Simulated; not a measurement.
The calculation used an electronic-structure code, DFT PBE, scalar-relativistic, plane waves, PAW. Cutoff 420 eV, Γ-centred meshes of about 0.25 Å⁻¹ or finer for metals and 0.3 Å⁻¹ for insulators (2π included), Gaussian smearing. No spin polarisation.

These are static total energies at zero pressure.

Two relaxed structures of K₃Ba₂Ir₂:

A.

```
K Ba Ir
1.0
    -1.89322    1.89322   21.19918
     1.89322   -1.89322   21.19918
     1.89322    1.89322  -21.19918
K Ba Ir
3 2 2
Direct
  0.00000 0.00000 0.00000
  0.40507 0.40507 0.00000
  0.59493 0.59493 0.00000
  0.19086 0.19086 0.00000
  0.80914 0.80914 0.00000
  0.25629 0.25629 0.00000
  0.74371 0.74371 0.00000
```

B.

```
K Ba Ir
1.0
     4.45456    0.00000    0.00000
    -2.22728    3.85776    0.00000
     0.00000    0.00000   20.54135
K Ba Ir
3 2 2
Cartesian
  0.0000 2.5718 14.2187
  0.0000 0.0000 10.2707
  2.2273 1.2859 6.3226
  0.0000 0.0000 2.0625
  0.0000 0.0000 18.4789
  0.0000 2.5718 20.5406
  2.2273 1.2859 0.0007
```

Task: Which would you expect to be lower, and how large is the difference?

Result: B is lower, by 0.32 eV/atom. A has space group I4/mmm (No. 139), 43.4 Å³/atom and no gap on its mesh; B has space group P-3m1 (No. 164), 50.4 Å³/atom and no gap. Counting all near atoms (those within 1.25 times the shortest distance at each site), A has K 4, Ba 1, Ir 5 and B has K 12, Ba 6, Ir 3. The lower one is the more open, so pressure narrows the difference. In A, K on a site of symmetry 4/mmm has 4 K at 3.79 Å; around Ba lie 1 Ir at 2.77 Å, 4 Ir at 3.49 Å and 4 Ba at 3.79 Å; Ir is surrounded by 4 Ir at 2.73 Å, 1 Ba at 2.77 Å and 4 Ba at 3.49 Å; 1 more site not described. In B, K on a site of symmetry 3m has 9 K at 4.45–4.71 Å and 3 Ba at 4.98 Å; Ba is surrounded by 6 Ir at 3.30 Å, 1 Ba at 4.12 Å, 6 Ba at 4.45 Å and 3 K at 4.98 Å; Ir has 3 Ir at 2.57 Å and 6 Ba at 3.30 Å; 1 more site not described. Both come from trial cells of a structure search.

Spin–orbit coupling, which can matter for Ir, is left out. Trial moments fell under 0.15 μB along the way in I4/mmm and P-3m1; another start might hold them. B has imaginary phonons (to 77i cm⁻¹ on its k mesh, which matters in a metal), so it may be a saddle point. A kick in its own cell came back all the same. Other cells relaxed within their symmetry can be saddle points.

Wall times, where recorded: PBE single point (2 runs, 7 atoms), 31 s to 2.4 min each on one thread; PBE cell relaxation (2 runs, 7 atoms), 4 to 11 min each on one thread; PBE phonon run, 18 min on 3 threads. They ran on Arm Neoverse V2. Launch command of the longest: `dft run input.yaml --threads 3 --pin off --max-ram 7680MiB --backend cpu --events-out ev --progress --plain --runs-dir out`. The times give a sense of scale, and aren't a controlled comparison. The hosts were shared, so the times are rough. The program was a development build.
